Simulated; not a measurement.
All cells below were computed with r2SCAN (plane-wave PAW, no spin polarisation, atoms fixed as given).

**Question.** Which of them gave these results: gap on the mesh 0.08 eV, pressure -1.6 GPa, largest force 1.27 eV/Å?
A.
Ba3Rh (500 eV, 7×7×7 mesh on the cell that ran, as a rule the primitive one, fermi-dirac 0.1 eV)
```
Rh Ba
1.0
     0.00000    4.12883    4.12883
     4.12883    0.00000    4.12883
     4.12883    4.12883    0.00000
Rh Ba
1 3
Direct
  0.00000 0.00000 0.00000
  0.50000 0.50000 0.50000
  0.25000 0.25000 0.25000
  0.75000 0.75000 0.75000
```
B.
Sc3CdN (500 eV, 4×4×4 mesh on the cell that ran, as a rule the primitive one, gaussian 0.0135 eV)
```cif
data_structure
_symmetry_space_group_name_H-M 'P 1'
_symmetry_Int_Tables_number 1
_cell_length_a 4.3721
_cell_length_b 4.5297
_cell_length_c 4.5573
_cell_angle_alpha 88.399
_cell_angle_beta 90.270
_cell_angle_gamma 90.050
_cell_volume 90.22
loop_
_atom_site_label
_atom_site_type_symbol
_atom_site_fract_x
_atom_site_fract_y
_atom_site_fract_z
_atom_site_occupancy
Cd1 Cd 0.99628 0.98625 0.00198 1
N1 N 0.48066 0.47620 0.51743 1
Sc1 Sc 0.49748 0.47867 0.00572 1
Sc2 Sc 0.99555 0.49398 0.50043 1
Sc3 Sc 0.52754 0.98247 0.53518 1
```
C.
Pd2Br (500 eV, 10×10×10 mesh on the cell that ran, as a rule the primitive one, fermi-dirac 0.1 eV)
Space group Immm (No. 71). a = 3.215 Å, b = 4.208 Å, c = 9.322 Å, α = 90.00°, β = 90.00°, γ = 90.00°
```tsv
atom	site	symmetry	x	y	z
Pd	4i	mm2	0.5000	0.5000	0.1610
Br	2a	mmm	0.0000	0.0000	0.0000
```

**Answer.** B. The others gave Ba3Rh: no gap, -0.7 GPa; Pd2Br: no gap, -10.9 GPa.

Origins: Sc3CdN, a known structure type with other elements, at an estimated volume; Ba3Rh, a known structure type with other elements, at an estimated volume; Pd2Br, a known structure type with other elements, at an estimated volume. Caveats for one or more cells: an odd or shifted mesh can miss the band edges, so this level's true gap may be smaller; many states at the Fermi level without spin polarisation, so a magnetic state may lie lower.

Timing: 3 timed runs behind this (inputs of 3 to 5 atoms) took 27 to 93 s of wall time each, on one thread of Arm Neoverse N1 or Arm Neoverse V2. Launch command: `dft run input.yaml --threads 1 --pin off --max-ram 2560MiB --backend cpu --events-out ev --progress --plain --runs-dir out`. The hosts were shared with other jobs. The program was a development build.
